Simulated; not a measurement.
Write the native input for the program that does the following.

```yaml
Task: single point
Functional: PBE
Potentials_or_basis: built-in PAW
Cutoff: "420 eV (not typed: the program's choice for these potentials)"
k_mesh: 10 × 10 × 5
Occupations: fermi-dirac, width 0.05 eV
Spin: no spin polarisation
```

ZrAs:

```
Zr As
1.0
     3.10380    0.00000    0.00000
    -1.55190    2.68797    0.00000
     0.00000    0.00000    5.40108
Zr As
1 1
Direct
  0.00000 0.00000 0.00000
  0.00000 0.00000 0.50000
```

The cell was built by a generator and needn't be a form met in nature.

One way to write it, as run:

input.yaml

```yaml
crystal:
  lattice:
    - [3.1038, 0.0, 0.0]
    - [-1.5519, 2.68797, 0.0]
    - [0.0, 0.0, 5.40108]
  atoms:
    - { symbol: Zr, position: [0.0, 0.0, 0.0] }
    - { symbol: As, position: [0.0, 0.0, 0.5] }
hamiltonian:
  xc: pbe
  pseudopotentials: { kind: paw }
kpoints:
  mp_grid: { grid: [10, 10, 5] }
scf:
  occupations: { method: fermi_dirac, width: 0.05 }
output:
  forces: true
  stress: true
  eigenvalues: true
  write_density: true
  write_potential: true
  elf: true
  volumetric_format: npy
```

Potentials or basis: built-in PAW.

Run with:

```console
$ dft run input.yaml --threads 2 --pin off --max-ram 5632MiB --backend cpu --events-out ev --progress --plain --runs-dir out
```

It gave:

```yaml
Pressure: 0.0 GPa
Band_gap_on_the_k_mesh: none (metal or under the smearing width)
```

It took 1.6 s on 2 threads of Arm Neoverse V2 (shared host), peak memory 0.34 GiB.
